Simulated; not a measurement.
All numbers below come from DFT PBE, scalar-relativistic, plane waves, PAW. Cutoff 420 eV, Γ-centred meshes of about 0.25 Å⁻¹ or finer for metals and 0.3 Å⁻¹ for insulators (2π included), Gaussian smearing. Collinear spin where magnetic atoms keep a moment.

These are static total energies at zero pressure.

Compare these two cells of Fe2GeO3, each relaxed at this level.

A. (ferromagnetic moments up to 3.1 μB)

```yaml
crystal:
  lattice:
    - [3.39495, 0.00000, 0.00000]
    - [-1.69748, 2.94011, 0.00000]
    - [0.00000, 0.00000, 7.60998]
  atoms:
    - { symbol: Fe, position: [0.33333, 0.66667, 0.35043] }
    - { symbol: Fe, position: [0.33333, 0.66667, 0.64957] }
    - { symbol: Ge, position: [0.00000, 0.00000, 0.00000] }
    - { symbol: O, position: [0.33333, 0.66667, 0.00000] }
    - { symbol: O, position: [0.00000, 0.00000, 0.26629] }
    - { symbol: O, position: [0.00000, 0.00000, 0.73371] }
```

B. (ferromagnetic moments up to 3.2 μB)

```yaml
crystal:
  lattice:
    - [2.88075, 0.00000, 0.00000]
    - [0.00000, 2.88075, 0.00000]
    - [0.00000, 0.00000, 10.83954]
  atoms:
    - { symbol: Fe, position: [0.00000, 0.00000, 0.84178] }
    - { symbol: Fe, position: [0.50000, 0.50000, 0.66474] }
    - { symbol: Ge, position: [0.50000, 0.50000, 0.20824] }
    - { symbol: O, position: [0.00000, 0.00000, 0.64011] }
    - { symbol: O, position: [0.50000, 0.50000, 0.86754] }
    - { symbol: O, position: [0.00000, 0.00000, 0.27758] }
```

Problem. Which is lower in energy, and by how much?

Solution. They are level within the accuracy (4 meV/atom apart, with B the lower in these runs). A has space group P-6m2 (No. 187), 12.7 Å³/atom and no gap on its mesh; B has space group P4mm (No. 99), 15.0 Å³/atom and no gap. Counting O atoms around Fe and Ge (those within 1.25 times the shortest such distance or 1.15 times the sum of covalent radii), A has Fe 3, Ge 5 and B has Fe 5, Ge 4. Both come from trial cells of a structure search, whose lowest cell (P-3m1, 11.5 Å³/atom) lies 63 meV/atom below the lower of the two.

For metals, differences of a few meV/atom aren't resolved. No dispersion correction is applied, so the spacing and binding between layers, chains or molecules are poorly described (P4mm), and this can change margins and order among such cells. No Hubbard U is applied to the open shell of Fe. Another magnetic order may lie lower. In such compounds a missing gap is often an artefact of a semilocal functional without U, since the open shell pins the Fermi level. Cells relaxed within their symmetry can be saddle points. Some candidate types were left out of the draw beforehand, so a known form may be missing.

Timing: 3 of the runs behind this (PBE cell relaxation; inputs of 6 atoms) needed 70 s to 6.9 min of wall time each, on 1 to 4 threads of AMD EPYC 7R13 (Zen 3). Launch command of the longest: `dft run input.yaml --threads 1 --pin off --max-ram 2560MiB --backend cpu --events-out ev --progress --plain --runs-dir out`. The hosts were shared, so the times are rough. The program was a development build.
